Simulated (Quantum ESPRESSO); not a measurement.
Runs of Quantum ESPRESSO 7.5 on TiAs. The structure is tetragonal, space group P4/mmm (No. 123). Conventional cell: a = 3.586 Å, b = 3.586 Å, c = 2.809 Å, α = 90.00°, β = 90.00°, γ = 90.00°. Ti (site symmetry 4/mmm) is surrounded by 4 As at 2.54 Å and 2 Ti at 2.81 Å. As (site symmetry 4/mmm) is surrounded by 4 Ti at 2.54 Å and 2 As at 2.81 Å. The cell was built by a generator and needn't be a form met in nature.

```csv
potentials or basis,cutoff (eV),form of the LDA correlation,gap on the mesh (eV),pressure (GPa)
PseudoDojo 0.4.1 SR LDA stringent,1361,PW92,none,-2.8
GBRV 1.5 LDA,612,PZ81,none,(a)
PseudoDojo 0.4.1 SR LDA standard,1143,PW92,none,-2.6
JTH 2.0 LDA,490,PW92,none,-2.3
```

Alike in all rows: task band structure; level LDA; no spin polarisation; cell as given; k mesh 8 × 8 × 9; smearing fermi-dirac 0.05 eV.

Question: Fill in the values left out.

Answer: (a) -2.2.

Caveats: the cutoff is low for these files, which shifts pressure and relaxed volume (some runs).

A k mesh can miss the band edges, and the runs leave out spin-orbit coupling on As.

A gap of «none» marks a metal or a gap under the smearing width.

The runs don't all hold the same shells in valence.

Run times: 4 timed runs behind this (LDA band structure; inputs of 2 atoms) needed 32 s to 2.2 min of wall time each, on one thread of Arm Neoverse V2. The hosts were shared with other jobs.
